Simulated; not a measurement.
**GeSi: the cell at several levels of theory**

The task here is to estimate one member of a computed series from the others.

Code: an electronic-structure code. PAW datasets, plane waves, zero pressure. All values are calculated for a non-magnetic cell, which may be hypothetical.

### The structure to begin with

This is the cell as the run starts from it, not yet at rest; its lengths are not the crystal's.

It is cubic, F-43m (No. 216); a = 5.312 Å in the conventional setting, 18.73 Å³ an atom. Ge has 4 Si at 2.30 Å; Si has 4 Ge at 2.30 Å.

Structure file:

```cif
data_structure
_symmetry_space_group_name_H-M 'P 1'
_symmetry_Int_Tables_number 1
_cell_length_a 3.7560
_cell_length_b 3.7560
_cell_length_c 3.7560
_cell_angle_alpha 60.000
_cell_angle_beta 60.000
_cell_angle_gamma 60.000
_cell_volume 37.47
loop_
_atom_site_label
_atom_site_type_symbol
_atom_site_fract_x
_atom_site_fract_y
_atom_site_fract_z
_atom_site_occupancy
Ge1 Ge 0.00000 0.00000 0.00000 1
Si1 Si 0.25000 0.25000 0.25000 1
```

The first run:

Contents of input.yaml:

```yaml
crystal:
  lattice:
    - [0.0, 2.6559267083, 2.6559267083]
    - [2.6559267083, 0.0, 2.6559267083]
    - [2.6559267083, 2.6559267083, 0.0]
  atoms:
    - { symbol: Ge, position: [0.0, 0.0, 0.0] }
    - { symbol: Si, position: [0.25, 0.25, 0.25] }
kpoints:
  mp_grid: { grid: [8, 8, 8] }
hamiltonian:
  xc: pbe
scf:
  occupations: { method: fermi_dirac, width: 0.02 }
relax:
  f_tol: 0.005
  cell: {}
```

Among the steps run: Relaxation with PBE; Relaxing with r2SCAN; Relaxing with PBEsol; Relaxation with LDA; HSE06: cell and atoms.

One of the session's tables, all rows but one given; the rest of the session is left out.

| level | a (Å) | volume (Å³/atom) |
| --- | --- | --- |
| PBE | 5.599 | 21.940 |
| r2SCAN | 5.545 | 21.308 |
| PBEsol | 5.539 | 21.245 |
| LDA | ? | ? |
| HSE06 | 5.550 | 21.372 |

**Question.** Estimate the row for LDA.

As computed: a (Å): 5.497; volume (Å³/atom): 20.766. In the column «a (Å)» it is the lowest.

From the start to the first minimum the volume moved by +17.1 %. The volume runs from LDA (least) to PBE (most), a spread of 5.7 %, or 1.8 % in length if all axes shared it alike. The meshes differ: PBE 8×8×8, r2SCAN 8×8×8, PBEsol 8×8×8, LDA 8×8×8, HSE06 6×6×6.

Wall times with 2 atoms in the input: PBEsol relaxation, 3.8 s; LDA relaxation, 3.9 s; PBE relaxation, 7.2 s; r2SCAN relaxation, 7.9 s; HSE06 relaxation, 55 s. They ran on 2 threads (processor not recorded). The times give a sense of scale, and aren't a controlled comparison. The program was a development build.
